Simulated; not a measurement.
## 4 guesses for B and where they end

The calculation used an electronic-structure code, DFT PBE, scalar-relativistic, plane waves, PAW. Settings: cutoff 420 eV, Γ-centred meshes spaced at most about 0.3 Å⁻¹, and about 0.25 Å⁻¹ or finer for metals (2π included), Gaussian smearing. No spin polarisation in the final relaxations.

Each guess was relaxed in cell and atoms at zero pressure, within the symmetry of its start. Temperature and zero-point effects are left out. Coordination counts all near atoms (those within 1.25 times the shortest such distance or 1.15 times the sum of covalent radii; a plus sign parts nearer from farther groups; a slash parts the counts of unlike sites).

```csv
guess,made from,start group,V start (Å³/atom),end group,V end (Å³/atom),coordination at the end,gap on mesh (eV),E over the lowest end (meV/atom)
1,"3-, 4-connected net of one element",Imm2,8.0,Imma,9.0,B 3+1,0,321
2,4-connected net of one element,Cmcm,7.2,?,?,?,?,?
3,"3-, 4-connected net of one element",R32,6.7,R32,6.8,B 4+2/7,0,187
4,4-connected net of one element,P2,7.2,Pmm2,7.9,B 2+4/6,0,0
```

Guess 2 as it starts:

```xyz
8
Lattice="2.1600 -4.8630 0.0000 2.1600 4.8630 0.0000 0.0000 0.0000 2.7544" Properties=species:S:1:pos:R:3 pbc="T T T"
B     3.3593   -0.4124    2.0658
B     0.9608   -0.4124    2.0658
B     3.3593    0.4124    0.6886
B     0.9608    0.4124    0.6886
B     3.4185   -2.0269    2.0658
B     0.9016   -2.0269    2.0658
B     3.4185    2.0269    0.6886
B     0.9016    2.0269    0.6886
```

Problem. Predict the end of this guess and its energy over the lowest end.

Solution. It ends in space group P6/mmm (No. 191), with a = 3.011 Å, c = 1.936 Å, 7.6 Å³/atom and no gap. It lies 211 meV/atom over the lowest end, above guess 3 and below guess 1. Counting all near atoms, this end has B 3+2 and the lowest (guess 4) has B 2+4/6.

```
CELL_PARAMETERS angstrom
3.01108 0.00000 0.00000
-1.50554 2.60768 0.00000
0.00000 0.00000 1.93571
ATOMIC_POSITIONS crystal
B 0.33333 0.66667 0.50000
B 0.66667 0.33333 0.50000
```

Cells relaxed within their symmetry can be saddle points; a later kick test found a lower structure for B P6/mmm. The part of the Crystallography Open Database at hand lists B in space groups No. 58, 134, 166; no cell shown has one of them. Some candidate types were left out of the draw beforehand, so a known form may be missing.

Time and hardware: 4 of the runs behind this (PBE cell relaxation; inputs of 2 to 9 atoms) needed 42 s to 16 min of wall time each, on one thread of various Arm Neoverse processors. Launch command: `dft run input.yaml --threads 1 --pin off --max-ram 2560MiB --backend cpu --events-out ev --progress --plain --runs-dir out`. The hosts were shared, and the program was a development build.
